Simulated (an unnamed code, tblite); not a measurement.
# ZnCdSe2 with GFN2-xTB from a Python script

These are simulated results from tblite 0.8.0, not measurements. The cell was built from a prototype and was relaxed with r2SCAN in plane waves (unnamed code). It may be hypothetical. All runs are without spin polarisation.

It is trigonal, P3m1 (No. 156); conventional cell a = 4.154 Å, c = 6.882 Å, 25.72 Å³ an atom. Around Zn lie 4 Se at 2.45–2.51 Å; around Cd lie 4 Se at 2.61–2.65 Å; around Se lie 1 Zn at 2.45 Å and 3 Cd at 2.61 Å; around Se lie 3 Zn at 2.51 Å and 1 Cd at 2.65 Å.

tblite solves periodic systems at the zone centre alone, so the script builds a cluster of 3×3×2 conventional cells (72 atoms), which folds in a coarse mesh of k points.

The script, run.py:

```python
import json
from ase import Atoms
from ase.build import make_supercell
from ase.units import Bohr, GPa, Hartree
from tblite.interface import Calculator

atoms = Atoms(['Zn', 'Cd', 'Se', 'Se'],
              cell=[[4.154343, -0.0, -0.0], [-2.077172, 3.597767, 0.0], [-0.0, 0.0, 6.882184]],
              scaled_positions=[[0.333333, 0.666667, -0.001129], [0.666667, 0.333333, 0.505863], [0.333333, 0.666667, 0.354923], [0.666667, 0.333333, 0.890344]],
              pbc=True)
cluster = make_supercell(atoms, [[3, 0, 0], [0, 3, 0], [0, 0, 2]])
calc = Calculator('GFN2-xTB', cluster.numbers, cluster.positions / Bohr, lattice=cluster.cell[:] / Bohr, periodic=cluster.pbc)
calc.set('temperature', 0.02 / Hartree)
calc.set('max-iter', 150)
res = calc.singlepoint()
levels = res.get('orbital-energies') * Hartree
nv = round(res.get('orbital-occupations').sum() / 2)
cells = len(cluster) // len(atoms)
out = {'energy_per_cell': res.get('energy') * Hartree / cells, 'homo': levels[nv - 1], 'lumo': levels[nv],
       'stress': (-res.get('virial') * Hartree / cluster.get_volume() / GPa).tolist(), 'charges': res.get('charges')[:len(atoms)].tolist(), 'electrons': 2 * nv / cells}
json.dump(out, open('results.json', 'w'))
for key, value in out.items():
    print(key, value)
```

Command: `python run.py`.

The log:

```
------------------------------------------------------------
  cycle        total energy    energy error   density error
------------------------------------------------------------
      1     -122.6324143140  -1.2289914E+02   6.7844600E-01
      2     -126.0188453654  -3.3864311E+00   7.2690501E-01
      3     -138.0737562321  -1.2054911E+01   3.5478341E-01
      4     -137.9573805176   1.1637571E-01   2.6425494E-01
      5     -139.0780108318  -1.1206303E+00   4.5605093E-02
      6     -139.0522301699   2.5780662E-02   4.9893195E-02
      7     -139.0744520668  -2.2221897E-02   1.4619197E-02
      8     -139.0416166552   3.2835412E-02   2.0610115E-02
      9     -139.0644623307  -2.2845675E-02   1.4001649E-02
     10     -139.0785916877  -1.4129357E-02   5.9557078E-03
     11     -139.0830315105  -4.4398228E-03   1.4391765E-03
     12     -139.0831493314  -1.1782088E-04   1.1167994E-03
     13     -139.0831615571  -1.2225715E-05   1.4915471E-04
     14     -139.0831636080  -2.0509100E-06   1.6327105E-04
     15     -139.0831637252  -1.1716028E-07   1.2309682E-04
     16     -139.0831638122  -8.7022414E-08   3.2145063E-05
     17     -139.0831638338  -2.1632474E-08   1.8006361E-05
------------------------------------------------------------

energy_per_cell -210.2580922540264
homo -10.465394314342362
lumo -7.520773032087958
stress [[3.6443920818671205, 3.683652389685088e-05, -1.6892380589180993e-06], [3.683652389691701e-05, 3.6444237758321836, 9.361247543573007e-07], [-1.6892380590046817e-06, 9.361247543442679e-07, 1.8970146173805302]]
charges [0.27365280612411313, 0.2550340565910667, -0.302416179514822, -0.22627153210437145]
electrons 16.0
```

The cycle table is in hartree for the whole cluster, and the lines after it are in eV (the energy for one cell). The printed stress is in GPa and positive in compression, and the pressure is its mean diagonal.

GFN2-xTB gives a gap of 2.94 eV. On the same cell, plane-wave PBE (unnamed code, 12×12×4 k points and the special points) gives a gap of 0.72 eV and r2SCAN a gap of 1.24 eV; on shared hosts these took about 24 and 61 core-seconds on the 4-atom cell. Semilocal gaps usually lie below measured ones. xTB was fitted to molecules, so gaps, charges and pressures of solids can be far off, and the gap also depends on the size of the cluster.

The same script was run on cells scaled at fixed shape and fractional coordinates:

```tsv
volume (Å³/atom)	energy (meV/atom)	pressure (GPa, positive in compression)	gap (eV)
22.63	115.1	9.77	4.67
24.17	41.2	5.78	3.95
25.72	0.0	3.06	2.94
27.26	-17.5	0.99	2.16
28.80	-16.7	-0.81	1.56
```

A Birch-Murnaghan fit puts the minimum at 27.94 Å³/atom, 8.7 % above the given cell, with a bulk modulus of 29.6 GPa at fixed shape.

xTB was fitted mostly to molecules, and a small cluster samples few k points, so gaps, pressures and kinks along a curve can be far from a solid's.

The runs are scalar-relativistic, without spin-orbit coupling.
